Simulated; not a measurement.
The calculation used an electronic-structure code, DFT PBE, scalar-relativistic, plane waves, PAW. Each cell gets a short relaxation within its symmetry: 420 eV, a coarse mesh through Γ, smearing of 0.2 eV, at most 16 steps to 0.08 eV/Å and 0.8 GPa. No spin polarisation. Energies are free energies per atom, good to about 0.1 eV/atom between metallic cells, end volumes are rough, and groups of ends are read at 0.1 Å.

Two trial cells of BiSb4, not yet relaxed:

A.

```
CELL_PARAMETERS angstrom
-3.18037 3.18037 3.90682
3.18037 -3.18037 3.90682
3.18037 3.18037 -3.90682
ATOMIC_POSITIONS crystal
Sb 0.75245 0.75245 0.00000
Sb 0.95382 0.45382 0.50000
Sb 0.45382 0.95382 0.50000
Sb 0.37467 0.37467 0.00000
Bi 0.09374 0.09374 0.00000
```

B.

```
CELL_PARAMETERS angstrom
5.48812 0.00000 0.00000
0.00000 5.48812 0.00000
0.00000 0.00000 5.48812
ATOMIC_POSITIONS crystal
Sb 0.25000 0.25000 0.25000
Sb 0.75000 0.75000 0.25000
Sb 0.25000 0.75000 0.75000
Sb 0.75000 0.25000 0.75000
Bi 0.00000 0.00000 0.00000
```

Task: Compare their energies before and after the relaxation.

Result: As given, A is lower by 0.75 eV/atom. Relaxed, A is lower by 0.28 eV/atom, so the order holds. A goes from I4mm at 31.6 Å³/atom to I4mm at 32.7 Å³/atom and gains 1.05 eV/atom. B goes from P-43m at 33.1 Å³/atom to P-43m at 36.4 Å³/atom and gains 1.52 eV/atom. The closest pair in A goes from Bi–Sb at 2.20 Å to Sb–Sb at 2.99 Å. The closest pair in B goes from Bi–Sb at 2.38 Å to Sb–Sb at 3.00 Å. At the end: counting Sb atoms around Bi (those within 1.25 times the shortest such distance or 1.15 times the sum of covalent radii, 1.27 where that leaves under three; a plus sign parts nearer from farther groups), A has Bi 1+5 and B has Bi 4. A holds Sb–Sb bonds in all directions (shortest 2.99 Å); B holds Sb–Sb units of three or more atoms (shortest 3.00 Å). The lowest end among all the guesses of this search lies 0.15 eV/atom under the better of the two.

These runs have no spin–orbit coupling, which can matter for Bi and Sb.

Run times: of two of the runs behind this (PBE cell relaxation; inputs of 5 atoms), the shorter took 22 s of wall time and the longer 79 s, on one thread of Arm Neoverse V2. Launch command: `dft run input.yaml --threads 1 --pin off --max-ram 2560MiB --backend cpu --events-out ev --progress --plain --runs-dir out`. The hosts were shared with other jobs. The program was a development build.
